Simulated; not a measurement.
**H started on a P site in chalcopyrite CdSiP2, 64 atoms, charge 0**

All numbers come from an electronic-structure code (PAW, plane waves, no spin–orbit coupling) at the single k point (¼, ¼, ¼) without its symmetry partners. The atoms were relaxed with PBEsol in a fixed cell; other functionals are single points on those atoms unless said otherwise. The valence top and gap of the host come from its small cell on a dense mesh, with the band extrema sought between the mesh points, lined up by the mean potential, PBEsol gap 1.24 eV, HSE06 gap 2.00 eV.

Cell: a = 11.289 Å, b = 11.289 Å, c = 10.501 Å, α = 90.00°, β = 90.00°, γ = 90.00°.

Nearest atoms after relaxation, from the placed atom (for vacancies from the middle of the vacant sites): Si at 1.51 Å, Cd at 2.50 Å, Si at 2.74 Å, P at 2.93 Å, P at 3.07 Å, P at 3.09 Å, Cd at 3.29 Å.

Chemical potentials μ are those of reference phases of the elements at zero temperature by the same functional (the usual solids, diamond for C, grey Sn, and the molecules H2, N2, O2, F2, Cl2, Br2 and S8).

```
functional  E(defect) − E(host) − Σ nμ + q·E_VBM (eV)  monopole (eV)  alignment (eV)  formation energy at E_F = VBM (eV)  moment (μB)              wall time, shared host
    PBEsol                                       1.82           0.00            0.00                                1.82  0 (no spin)  9.1 s on NVIDIA GB200 (relaxation)
     HSE06                                       2.03           0.00            0.00                                2.03  0 (no spin)                19 s on NVIDIA GB200
```

HSE06 one-electron levels near the gap (the ten most localised at most), from the host's valence top:

```tsv
level (eV)	spin	filling	atoms sharing it	element of the atom with most weight
-0.25	both	2.00	40.9	spread
-0.12	both	2.00	24.4	spread
2.18	both	0.00	20.1	spread
```

All elements are taken at their own reference at once; growth conditions shift these energies, within the limits that competing phases set.

One k point and a cell of this size can leave errors of several tenths of an eV in such numbers.
